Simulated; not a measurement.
**From a trial cell to the properties of LaH3 in the BiF3-type structure**

Level of theory: DFT, PBE, scalar-relativistic, no spin polarisation; plane waves to 420 eV with PAW datasets, 10×10×10 k-mesh, Gaussian smearing of 0.05 eV; PAW files: the program's generated set soft_2.

The structure was built from a prototype; whether the compound forms in it isn't claimed.

The start:

```
La H
1.0
     0.00000    2.90439    2.90439
     2.90439    0.00000    2.90439
     2.90439    2.90439    0.00000
La H
1 3
Direct
  0.00000 0.00000 0.00000
  0.50000 0.50000 0.50000
  0.25000 0.25000 0.25000
  0.75000 0.75000 0.75000
```

The first steps of the search for zero pressure:

```
run  level    k-mesh        kind  V (Å³/atom)  P (GPa)  gap on the mesh (eV)
  1    PBE  10×10×10  fixed cell        12.25     -7.8                  0.05
```

Q: At which volume does PBE reach zero pressure?

A: About 10.8 Å³/atom, about 12 % under the start.

The steps that followed:

```
run  level    k-mesh        kind  V (Å³/atom)  P (GPa)  E − E(final) (meV/atom)  gap on the mesh (eV)
  2    PBE  10×10×10  fixed cell        11.61     -5.0                     13.5                 metal
  3    PBE  10×10×10  fixed cell        10.81     -0.1                      0.0                 metal
```

The cell is relaxed to zero pressure at this level.

The final structure (symmetry read at 0.01 Å). It takes space group Fm-3m (No. 225, cubic). Conventional cell: a = 5.571 Å, b = 5.571 Å, c = 5.571 Å, α = 90.00°, β = 90.00°, γ = 90.00°. La (site symmetry m-3m) has 8 H at 2.41 Å as nearest neighbours. Around H (site symmetry m-3m) lie 8 H at 2.41 Å. Around H (site symmetry -43m) lie 4 La at 2.41 Å and 4 H at 2.41 Å. (Neighbours are counted to 15 % beyond the shortest distance.)

- At the final geometry the gap, band path included, is zero (metallic).
- The equation of state gives B0 = 79 GPa and B0′ = 3.8.
- Against the elements' standard states, run alike and uncorrected, the formation energy is -0.57 eV/atom.

**What lies behind the numbers.**

Formal charges La³⁺, H⁻ balance and leave closed shells on every ion, yet the run finds no gap: the anions' valence bands overlap the cations' empty bands by 0.2 eV on the mesh. Semilocal functionals make gaps too small, by up to about 1 eV in such compounds, so the real crystal may have a narrow gap or be a semimetal.

Bader charges against formal ones: La +1.76 (+3), H −0.59 (−1). The cations give up 59 % of the formal charge; Bader charges stay under formal ones because the anions' density reaches into the cations' basins, the more so the higher the formal charge and the softer the anion.

Scalar-relativistic only: spin–orbit splittings of the heavy atoms' levels are missing.

Time and hardware: 11 of the runs behind this (PBE single point; inputs of 4 atoms) took 0.7 to 10 s of wall time each (median 0.77 s), on 2 threads of Arm Neoverse V2. Launch command: `dft run input.yaml --threads 2 --pin off --max-ram 2662MiB --backend cpu --events-out ev --progress --plain --runs-dir out`. The hosts were shared with other jobs. The program was a development build.
